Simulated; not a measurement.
An input:

```yaml
crystal:
  lattice:
    - [0.0, 2.5222377745, 2.5222377745]
    - [2.5222377745, 0.0, 2.5222377745]
    - [2.5222377745, 2.5222377745, 0.0]
  atoms:
    - { symbol: Fe, position: [0.125, 0.125, 0.125], spin: 2.497, spin_axis: [0, 0, 1] }
    - { symbol: Fe, position: [0.875, 0.875, 0.875], spin: -0.851, spin_axis: [0, 0, 1] }
hamiltonian:
  xc: r2scan
  pseudopotentials:
    kind: paw_fr
    paw:
      Fe: "pseudopotentials/Fe.paw"
basis:
  ecutwfc: 500
  fft_grid_basis: typed
kpoints:
  mp_grid: { grid: [11, 11, 11], shift: [0, 0, 0] }
magnetization:
  noncollinear: true
  spin_orbit: true
scf:
  occupations: { method: fermi_dirac, width: 0.05 }
```

Output

```
Engine: dft, x86_64-unknown-linux-gnu
Pseudopotentials: kind: paw_fr
Pseudopotential: Fe, paw_fr, valence charge 16, recommended cutoff 500 eV (meta_gga) 
Functional definition: r2SCAN
  parameter k0 = 0.174
  parameter k1 = 0.065
  parameter a1 = 4.9479
  exchange = r2scan_x(k0 = k0, k1 = k1, a1 = a1)
  correlation = r2scan_c
Crystal: 2 atoms, lattice volume = 32.091 Å³
Basis set: ecut = 500 eV, 869 PW (Γ), exchange–correlation on 108×108×108 points (64 copies of the dense FFT grid, shifted against one another)
Bands: 40, of which v1, the nominal top of the filled ones, is band 32 counted from 1 (31 counted from 0)
Symmetry: 4 space group operations + 4 with time reversal
Magnetic group: BNS 119.319 (UNI 979), of the structure as read, at distance tolerance 3.2e-5 Å
k-points: 201 of 1331 (time reversal used)
Projection manifold: j_resolved (fully-relativistic pseudo-atomic orbitals)
Non-local potential: Fe, projectors of the file, l = 0: 3, l = 1: 4, l = 2: 6, l = 3: 2
PAW form: soft (Blöchl's): semilocal exchange-correlation on the pseudo side does not see the compensation charge
PAW frozen core: Fe, regenerated for the run's functional (the file was generated under x = pbe(κ = 0.804, μ = 0.2195149727645171), c = pbe(β = 0.06672455060314922))
PAW one-centre angular grid: Fe, 590 points (default); XC on 224 Gauss nodes
Initial density: superposition of atomic densities (chi_scale 0.1, normalization cell)
Starting moments: Σ|m| = 3.348 μB on 2 of 2 sites
Initial wavefunctions: pseudopotential atomic-orbital guess
Functional: x = r2scan, c = r2scan; τ floored in thin density (d = 2e-4 eV/Å³)
SCF iter   1: F=—  HF=-8965.177301 eV  |F-HF|=—  |Δ(HF+E_count)|=         —  Δρ=8.89e-2  dr2=2.77e0  dr2_τ=4.12e-2  dr2_m=3.02e-2  ethr=3.10e-3  |M|=1.52e0 ∫|m|=3.16e0 μB  |m|>n=0.0e0 m-floor=0.0e0 τ_xc=0.0e0  β_m=1.00  ⟨swp⟩=8.1  Hψ=40978  notcnv=0
spin=Noncollinear: Kerker preconditioning applied to the charge; magnetization (m_x, m_y, m_z) channels mix plain (no charge-response kernel on spin).
SCF iter   2: F=—  HF=-8965.578802 eV  |F-HF|=—  |Δ(HF+E_count)|=   4.02e-1  Δρ=1.72e-1  dr2=8.87e0  dr2_τ=4.21e-2  dr2_m=5.05e-1  ethr=3.10e-3  |M|=6.32e-1 ∫|m|=2.79e0 μB  |m|>n=0.0e0 m-floor=0.0e0 τ_xc=5.2e-4  β_m=1.00  ⟨swp⟩=3.0  Hψ=14602  notcnv=0  defer=29  κ⁻¹=1.0e0(r=1)
SCF iter   3: F=—  HF=-8965.269950 eV  |F-HF|=—  |Δ(HF+E_count)|=   3.09e-1  Δρ=4.97e-2  dr2=3.26e-1  dr2_τ=9.29e-3  dr2_m=1.82e-1  ethr=3.10e-3  |M|=1.03e0 ∫|m|=2.98e0 μB  |m|>n=0.0e0 m-floor=0.0e0 τ_xc=5.5e-4  β_m=1.00  ⟨swp⟩=3.1  Hψ=17628  notcnv=0  defer=25  κ⁻¹=9.6e-4(r=2)
SCF iter   4: F=—  HF=-8965.350524 eV  |F-HF|=—  |Δ(HF+E_count)|=   8.06e-2  Δρ=3.03e-2  dr2=2.88e-1  dr2_τ=1.66e-3  dr2_m=1.34e-2  ethr=1.02e-3  |M|=1.16e0 ∫|m|=3.08e0 μB  |m|>n=0.0e0 m-floor=0.0e0 τ_xc=1.0e-3  β_m=1.00  ⟨swp⟩=2.6  Hψ=17565  notcnv=0  defer=16  κ⁻¹=1.9e-4(r=3)
...
SCF iter  16: F=—  HF=-8965.406643 eV  |F-HF|=—  |Δ(HF+E_count)|=   7.18e-4  Δρ=4.11e-4  dr2=5.43e-5  dr2_τ=2.27e-7  dr2_m=5.03e-6  ethr=1.44e-7  |M|=1.05e0 ∫|m|=3.20e0 μB  |m|>n=0.0e0 m-floor=0.0e0 τ_xc=5.3e-3  β_m=1.20  ⟨swp⟩=3.0  Hψ=17203  notcnv=0  defer=5  κ⁻¹=3.3e-5(r=8)
SCF iter  17: F=—  HF=-8965.406651 eV  |F-HF|=—  |Δ(HF+E_count)|=   7.78e-6  Δρ=2.31e-4  dr2=1.40e-5  dr2_τ=9.43e-8  dr2_m=2.18e-6  ethr=1.44e-7  |M|=1.05e0 ∫|m|=3.20e0 μB  |m|>n=0.0e0 m-floor=0.0e0 τ_xc=5.3e-3  β_m=1.20  ⟨swp⟩=2.2  Hψ=11990  notcnv=0  κ⁻¹=6.2e-5(r=8)
SCF iter  18: F=—  HF=-8965.406675 eV  |F-HF|=—  |Δ(HF+E_count)|=   2.41e-5  Δρ=1.51e-4  dr2=1.64e-6  dr2_τ=2.89e-8  dr2_m=1.67e-6  ethr=4.39e-8  |M|=1.05e0 ∫|m|=3.21e0 μB  |m|>n=0.0e0 m-floor=0.0e0 τ_xc=5.4e-3  β_m=1.20  ⟨swp⟩=2.0  Hψ=14456  notcnv=0  κ⁻¹=5.5e-5(r=8)
SCF iter  19: F=—  HF=-8965.406685 eV  |F-HF|=—  |Δ(HF+E_count)|=   1.05e-5  Δρ=9.20e-5  dr2=1.43e-7  dr2_τ=1.05e-8  dr2_m=6.22e-7  ethr=5.12e-9  |M|=1.05e0 ∫|m|=3.21e0 μB  |m|>n=0.0e0 m-floor=0.0e0 τ_xc=5.4e-3  β_m=1.20  ⟨swp⟩=2.3  Hψ=14997  notcnv=0  κ⁻¹=6.5e-5(r=8)
SCF iter  20: F=—  HF=-8965.406688 eV  |F-HF|=—  |Δ(HF+E_count)|=   2.19e-6  Δρ=6.98e-5  dr2=1.68e-7  dr2_τ=4.47e-9  dr2_m=3.59e-7  ethr=3.13e-10  |M|=1.05e0 ∫|m|=3.21e0 μB  |m|>n=0.0e0 m-floor=0.0e0 τ_xc=5.4e-3  β_m=1.20  ⟨swp⟩=3.3  Hψ=20052  notcnv=0  κ⁻¹=1.4e-5(r=8)
SCF iter  21: F=—  HF=-8965.406692 eV  |F-HF|=—  |Δ(HF+E_count)|=   4.72e-6  Δρ=3.54e-5  dr2=1.83e-7  dr2_τ=1.76e-9  dr2_m=9.24e-8  ethr=4.46e-10  |M|=1.05e0 ∫|m|=3.22e0 μB  |m|>n=0.0e0 m-floor=0.0e0 τ_xc=5.4e-3  β_m=1.20  ⟨swp⟩=3.0  Hψ=17754  notcnv=0  κ⁻¹=7.7e-6(r=8)
SCF iter  22: F=—  HF=-8965.406693 eV  |F-HF|=—  |Δ(HF+E_count)|=   4.70e-7  Δρ=3.08e-5  dr2=1.32e-7  dr2_τ=1.83e-9  dr2_m=6.99e-8  ethr=4.46e-10  |M|=1.05e0 ∫|m|=3.22e0 μB  |m|>n=0.0e0 m-floor=0.0e0 τ_xc=5.4e-3  β_m=1.20  ⟨swp⟩=2.0  Hψ=11225  notcnv=0  κ⁻¹=1.7e-6(r=8)
SCF iter  23: F=—  HF=-8965.406694 eV  |F-HF|=—  |Δ(HF+E_count)|=   9.24e-7  Δρ=2.31e-5  dr2=8.70e-8  dr2_τ=1.45e-9  dr2_m=3.94e-8  ethr=3.13e-10  |M|=1.05e0 ∫|m|=3.22e0 μB  |m|>n=0.0e0 m-floor=0.0e0 τ_xc=5.4e-3  β_m=1.20  ⟨swp⟩=3.0  Hψ=17174  notcnv=0  κ⁻¹=1.1e-6(r=8)
SCF iter  24: F=—  HF=-8965.406695 eV  |F-HF|=—  |Δ(HF+E_count)|=   8.19e-7  Δρ=2.23e-5  dr2=2.36e-8  dr2_τ=5.50e-10  dr2_m=3.67e-8  ethr=2.72e-10  |M|=1.05e0 ∫|m|=3.22e0 μB  |m|>n=0.0e0 m-floor=0.0e0 τ_xc=5.4e-3  β_m=1.20  ⟨swp⟩=3.0  Hψ=21790  notcnv=0  κ⁻¹=1.1e-5(r=8)
SCF iter  25: F=-8965.406696 eV  HF=-8965.406696 eV  |F-HF|=5.88e-8  |Δ(HF+E_count)|=   9.51e-7  Δρ=7.33e-6  dr2=8.95e-9  dr2_τ=1.26e-10  dr2_m=1.72e-9  ethr=7.36e-11  |M|=1.05e0 ∫|m|=3.22e0 μB  |m|>n=0.0e0 m-floor=0.0e0 τ_xc=5.4e-3  ⟨swp⟩=3.8  Hψ=23410  notcnv=0
SCF 1 converged in 25 iterations: F = -8965.406696 eV  dr2 = 8.95e-9
SCF converged after 25 iterations
Stability not checked: this state was not tested for a lower state beside it, because the mixer in use, unlike msr1, does not test its closes by its own steps (another_mixer; see scf.mixing.algorithm and scf.lower_state_search)
Magnetization: |M| = 1.0498 μB,  M = (+0.0000, +0.0000, +1.0498) μB
Absolute magnetization: 3.2235 μB (∫|m|, with the PAW one-centre terms)
  site 0: m = (-0.0000, -0.0000, +1.9874) μB, |m| = 1.9874 μB  (R = 0.90 Å)
  site 1: m = (-0.0000, -0.0000, -0.9297) μB, |m| = 0.9297 μB  (R = 0.90 Å)
Free energy (F): -8965.406696 eV
Harris-Foulkes:  -8965.406696 eV  (|F-HF|=5.88e-8)
Internal energy: -8965.386501 eV  (E = F + TS)
E sigma→0 (E₀):  -8965.396599 eV
Entropy (-TS):   -0.020194 eV (-10.097 meV/atom)
Fermi energy:    12.060906 eV
--- Per-component energies (eV) ---
  E_band       = -679.147253
  E_kinetic    = 705.253707
  E_local      = -5521.139640  (includes V_loc(G=0)·N_el)
  E_nonlocal   = 443.403686
  E_hartree    = 2324.697059
  E_xc         = -224.076448
  E_vxc        = -333.319422  (∫ρ·V_xc dr)
  E_paw        = -2756.481081  (= ΣΔE_a)
  E_vpaw       = -647.236052  (= ΣTr[D̂ρ^β])
  E_aug_tail   = 0.000515  (compensation charges beyond the density's cutoff)
  E_vtau       = 24.496851  (kinetic-family band-sum trace: ∫τ·v_τ [+ j·A + Jᵃ·Aᵃ] dr)
  E_ewald      = -3936.465392
  E_core_change = -0.578908  (= ΣΔE_core)
  E_smearing   = -0.020194  (= −TS)
  E_closure    = 0.000000  (closes the sum)
  Σ components = -8965.406696   (vs F -8965.406696, Δ=0.00e0)
```

Launched by

```sh
dft run input.yaml --threads 1 --pin off --max-ram 3584MiB --backend cpu --events-out ev --progress --plain --runs-dir out
```

On 1 thread of Intel(R) Xeon(R) Platinum 8259CL CPU @ 2.50GHz (Skylake/Cascade Lake) (shared host) this took about 410 s of wall time and 410 s of CPU time.
